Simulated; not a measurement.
# From the elastic tensor of TmZn to moduli and sound speeds

Level of theory: DFT PBE, scalar-relativistic, plane waves, PAW, and for the lanthanide a 4f-in-core norm-conserving potential. Plane waves to 690 eV; Γ-centred k mesh 16×16×16; Fermi-Dirac smearing of 0.15 eV. No spin polarisation.

Space group Pm-3m (No. 221), cubic, a = 3.509 Å. Around Tm lie 8 Zn at 3.04 Å and 6 Tm at 3.51 Å; Zn has 8 Tm at 3.04 Å and 6 Zn at 3.51 Å.

The cell has the caesium chloride type, in a space group that the Crystallography Open Database lists for this formula; it was reached from a generator's guess. In a metal, frequencies and elastic constants depend on the k mesh and the smearing, soft modes and shear constants most.

Relaxed-ion constants (GPa, on the Cartesian axes of the calculation):
C11 = 99.1, C12 = 52.7, C13 = 52.7, C22 = 99.1, C23 = 52.7, C33 = 99.1, C44 = 52.6, C55 = 52.6, C66 = 52.6 GPa; the others vanish.

Density 9.007 g/cm³; 2 atoms in 43.20 Å³.

With S = C⁻¹: B_V = (C11+C22+C33+2(C12+C13+C23))/9, G_V = (C11+C22+C33−C12−C13−C23+3(C44+C55+C66))/15, 1/B_R = S11+S22+S33+2(S12+S13+S23), 15/G_R = 4(S11+S22+S33−S12−S13−S23)+3(S44+S55+S66); Hill is their mean. Then v_l = √((B+4G/3)/ρ), v_t = √(G/ρ), v_m = [(2/v_t³+1/v_l³)/3]^(−1/3) and Θ = (ħ/k_B)·v_m·(6π²n/V)^(1/3) for n atoms in the volume V; E = 9BG/(3B+G), ν = (3B−2G)/(2(3B+G)) and A^U = 5G_V/G_R + B_V/B_R − 6.

```json
{
  "Bulk modulus, Voigt / Reuss / Hill": "68.2 / 68.2 / 68.2 GPa",
  "Shear modulus, Voigt / Reuss / Hill": "40.9 / 34.9 / 37.9 GPa",
  "Young's modulus": "96 GPa",
  "Poisson ratio": "0.266",
  "Pugh ratio B/G": "1.80 (over 1.75, the rule of thumb for ductile)",
  "Universal anisotropy index": "0.85",
  "Longitudinal and transverse sound speeds": "3630 and 2051 m/s",
  "Debye temperature from the mean sound speed": "244 K"
}
```

The lanthanide is trivalent by construction, without f bands, f moments or other valences.

Cost: the PBE elastic-constant run behind this (2 atoms in its input) took 12 min of wall time on one thread of Intel Xeon at 2.5 GHz (Skylake/Cascade Lake), with a peak memory of 1.1 GiB. Launch command: `dft run input.yaml --threads 1 --pin off --max-ram 2560MiB --backend cpu --events-out ev --progress --plain --runs-dir out`. The host was shared with other jobs. The program was a development build.
